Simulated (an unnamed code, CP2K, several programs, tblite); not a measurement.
Energy against volume for AgTaO₃ in the LiNbO3 structure, at fixed shape and fractional coordinates, computed by several methods (PBE and r2SCAN, where shown, with plane waves in the unnamed code); the cell shown is that of r2SCAN. With free coordinates or axes held, a curve is too stiff, and on another method's shape its minimum isn't the method's own volume. It is trigonal, R3c (No. 161); a = 5.522 Å, c = 13.764 Å in the conventional setting, 12.12 Å³ an atom. Ag is surrounded by 3 O at 2.44 Å; Ta is surrounded by 6 O at 1.97–2.01 Å; O is surrounded by 2 Ta at 1.97–2.01 Å and 1 Ag at 2.44 Å. The calculation is spin-unpolarised, and the structure need not be a phase that has been made. Energies count from each curve's lowest point; fits are third-order Birch-Murnaghan.

```
CELL_PARAMETERS angstrom
2.76111 1.59412 4.58787
-2.76111 1.59412 4.58787
0.00000 -3.18825 4.58787
ATOMIC_POSITIONS crystal
Ag 0.74516 0.74516 0.74516
Ag 0.24516 0.24516 0.24516
Ta 0.49608 0.49608 0.49608
Ta 0.99608 0.99608 0.99608
O 0.68592 0.24308 0.80176
O 0.80176 0.68592 0.24308
O 0.18592 0.30176 0.74308
O 0.24308 0.80176 0.68592
O 0.74308 0.18592 0.30176
O 0.30176 0.74308 0.18592
```

PBE/SZV (CP2K), on the shape of the cell shown:
```csv
V (Å³/atom),E (meV/atom)
10.662,264.00
11.389,90.33
12.116,11.00
12.843,0.00
13.570,38.06
```
V₀ = 12.62 Å³ an atom and B₀ = 207 GPa.

GFN1-xTB (tblite), on the shape of the cell shown, as a cluster of 120 atoms at the zone centre:
```csv
V (Å³/atom),E (meV/atom)
10.662,0.00
11.389,8.73
12.116,44.95
12.843,101.45
13.570,173.31
```
This method gives a far smaller gap than DFT, or none.
V₀ = 10.82 Å³ an atom and B₀ = 112 GPa. The lowest point lies at an end of the range, so the fit is barely bracketed.

Task: PBE, on the shape of its own relaxed cell, gives

| V (Å³/atom) | E (meV/atom) |
| --- | --- |
| 11.717 | 32.58 |
| 12.091 | 7.69 |
| 12.465 | 0.00 |
| 12.839 | 6.90 |
| 13.213 | 26.19 |

What equilibrium volume and bulk modulus follow?

Result: V₀ = 12.46 Å³ an atom and B₀ = 208 GPa.

light PBE (260 eV and a coarse mesh), on the shape of the cell shown:
```tsv
V (Å³/atom)	E (meV/atom)
11.147	124.93
11.632	49.33
12.116	0.00
12.601	50.74
13.086	64.51
13.570	120.05
```
The points scatter about the fit by more than 0.3 meV an atom, since at so low a cutoff the number of plane waves jumps with the volume, so no fit is quoted.

PBE/DZVP (CP2K), on the shape of the cell shown:

| V (Å³/atom) | E (meV/atom) |
| --- | --- |
| 10.662 | 174.52 |
| 11.389 | 45.17 |
| 12.116 | 0.00 |
| 12.843 | 15.87 |
| 13.570 | 75.61 |

V₀ = 12.26 Å³ an atom and B₀ = 210 GPa.

Spin-orbit coupling is left out, which matters wherever the heavy atoms make up the band edges.

Wall-clock times, where recorded: PBE single point in the unnamed code (11 runs, 10 atoms), 0.7 to 10 s each on 2 threads. They ran on Arm Neoverse V1. Each time covers all that its run computed. The hosts were shared, so the times are rough. The unnamed code was a development build.
